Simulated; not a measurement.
The elements of this relaxed trial crystal are hidden behind letters.

```
lattice vectors (Å)
   5.0559    0.0000    0.0000
   0.0000    5.0559    0.0000
   0.0000    0.0000    5.0559
fractional positions
X 0.0000 0.0000 0.0000
Z 0.0000 0.5000 0.5000
Z 0.5000 0.0000 0.5000
Z 0.5000 0.5000 0.0000
Q 0.7336 0.7336 0.2664
Q 0.7336 0.2664 0.7336
Q 0.2664 0.7336 0.7336
Q 0.2664 0.2664 0.2664
```

Computed with DFT PBE, scalar-relativistic, plane waves, PAW. Settings of the last relaxation (8-atom cell): 420 eV, 8×8×8 k points, Gaussian smearing of 0.02 eV, no spin polarisation.

| Item | Value |
| --- | --- |
| Space group | P-43m (No. 215) |
| Conventional cell | a = 5.056 Å |
| Volume per atom | 16.16 Å³ |
| Density | 5.16 g/cm³ |
| Energy over the elements | +0.074 eV/atom |
| Gap on the 8×8×8 mesh of the 8-atom cell | 0.47 eV |

Energies are uncorrected and count from the elements' standard states at the same level.

Question: X is a p-block element of period 4, Z is a p-block element of period 2 and Q is a p-block element of period 4. Which elements are they?

Answer: X = Ga, Z = B, Q = As, so the formula is GaB3As4. Density times volume gives a mean mass of 5.16 × 16.16/1.6605 = 50.2 u per atom, and this set has 50.2 u. Around Ga lie 4 As at 2.33 Å; B has 4 As at 2.15 Å; As is surrounded by 3 B at 2.15 Å and 1 Ga at 2.33 Å. Other sets within the hints have nearly the same mass, so mass alone doesn't settle it; this one was computed.

Kohn–Sham gaps at this level usually fall short of measured ones. Symmetry constrained the relaxation, so the result can be a saddle point. Another cell of GaB3As4 relaxed alike, in P-4m2, lies 48 meV/atom lower, so this cell isn't the stable form at this level.

Wall-clock times with 8 atoms in the input, where recorded: PBE single point, 1.9 s; PBE cell relaxation (3 runs), 9.9 to 37 s each. They ran on one thread of AMD EPYC 9R45 (Zen 5). Launch command: `dft run input.yaml --threads 1 --pin off --max-ram 2560MiB --backend cpu --events-out ev --progress --plain --runs-dir out`. The times give a sense of scale, and aren't a controlled comparison. The hosts were shared with other jobs. The program was a development build.
